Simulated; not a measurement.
Runs of the program on AgAu. The structure is tetragonal, space group P4/mmm (No. 123). The conventional cell has a = 2.918 Å, b = 2.918 Å, c = 4.190 Å, α = 90.00°, β = 90.00°, γ = 90.00°. Around Ag (site symmetry 4/mmm) lie 4 Ag at 2.92 Å and 8 Au at 2.94 Å. Au (site symmetry 4/mmm) is surrounded by 4 Au at 2.92 Å and 8 Ag at 2.94 Å. The cell was built by a generator and needn't be a form met in nature.

| level | cell | target pressure (GPa) | gap on the mesh (eV) | pressure (GPa) | relaxed volume (Å³/atom) |
| --- | --- | --- | --- | --- | --- |
| r2SCAN+D4 | relaxed | - | none | 0.0 | 17.14 |
| r2SCAN+D3(BJ)-ATM | relaxed | - | none | 0.0 | (a) |
| r2SCAN | relaxed to 20 GPa | 20 | none | 20.0 | - |
| r2SCAN | relaxed to 30 GPa | 30 | none | 30.0 | - |
| r2SCAN | relaxed | - | none | 0.0 | 17.37 |
| r2SCAN | relaxed to 10 GPa | 10 | none | 10.0 | - |
| r2SCAN | relaxed | 0 | none | 0.0 | 17.37 |
| r2SCAN | relaxed to 5 GPa | 5 | none | 5.0 | - |

Alike in all rows: task relaxation of cell and atoms; potentials or basis built-in PAW; no spin polarisation; k mesh 9 × 9 × 6; cutoff (eV) 500; smearing fermi-dirac 0.05 eV.

Fill in the values left out.

(a) 17.18.

Caveats: the plane-wave basis is chosen anew once the cell has moved, so the energies of steps on either side of that aren't comparable; the PAW data sets come from PBE, with cores solved anew for the run's functional, which leaves a small shift of forces and pressure; pairwise dispersion overbinds metals, which lowers pressure and volume (some runs); the volume moved by over 15 % (some runs).

A k mesh can miss the band edges, and the runs leave out spin-orbit coupling on Ag, Au.

A gap of «none» marks a metal or a gap under the smearing width.

Time and hardware: 8 timed runs behind this (inputs of 2 atoms) needed 13 to 17 s of wall time each (median 14 s), on 2 threads of Intel Xeon Platinum 8488C (Sapphire Rapids). For example: r2SCAN+D4 cell relaxation, 13 s; r2SCAN cell relaxation (6 runs), 13 to 17 s each. Launch command: `dft run input.yaml --threads 2 --pin off --max-ram 5632MiB --backend cpu --events-out ev --progress --plain --runs-dir out`. This isn't a like-for-like benchmark. The hosts were shared with other jobs. The program was a development build.
